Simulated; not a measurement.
The guess for SiGe₂ was proposed by analogy with related compounds (P-3m1, No. 164). Its size is a guess.

```
Si Ge
1.0
     3.94000    0.00000    0.00000
    -1.97000    3.41214    0.00000
     0.00000    0.00000    9.65000
Si Ge
2 4
Direct
  0.00000 0.00000 0.12500
  0.00000 0.00000 0.87500
  0.66667 0.33333 0.20830
  0.66667 0.33333 0.45830
  0.33333 0.66667 0.79170
  0.33333 0.66667 0.54170
```

These are results of an electronic-structure code, DFT PBE, scalar-relativistic, plane waves, PAW, not measurements. Cutoff 420 eV, Gaussian smearing, Γ-centred meshes. Cell and atoms relax first on a coarse mesh, the cell is then made exact in the group found at 0.06 to 0.08 Å, and last on a converged mesh; the steps can't lower the symmetry of their start. No spin polarisation.

A guess keeps its type if space group and coordination stay and the shape of the cell changes little (axis ratios within about 15 %, angles within 6°); the volume may change.

Question: Does this structure survive the relaxation?

Answer: It keeps its type. The symmetry stays P-3m1 (No. 164). The volume per atom grows by 4.4 %, from 21.6 to 22.6 Å³. The shortest distance goes from 2.41 Å (Si–Ge, Ge–Ge and Si–Si) to 2.36 Å (Si–Si). The ratio c/a of the conventional cell changes by a factor of 1.00. Counting neighbours within 15 % of an atom's shortest distance, the start has Ge 4, Si 4 and the end Ge 4, Si 4.

Formation energies are uncorrected and refer to the elements' standard structures at the same level.

Question: At what energy does it end?

Answer: +0.015 eV/atom. The formation energy is too near zero to say whether this cell lies below the elements.

The last run used a 12×12×4 mesh (in the run's order of axes) for its 6-atom cell and Gaussian smearing of 0.02 eV. A later test with randomly moved atoms came back to the same energy, though modes that don't fit the test's cell weren't probed.

Run times: of two of the runs behind this (PBE cell relaxation; inputs of 6 atoms), the shorter took 32 s of wall time and the longer 3.6 min, on one thread of Intel Xeon at 2.5 GHz (Skylake/Cascade Lake). Launch command: `dft run input.yaml --threads 1 --pin off --max-ram 2560MiB --backend cpu --events-out ev --progress --plain --runs-dir out`. The hosts were shared with other jobs. The program was a development build.
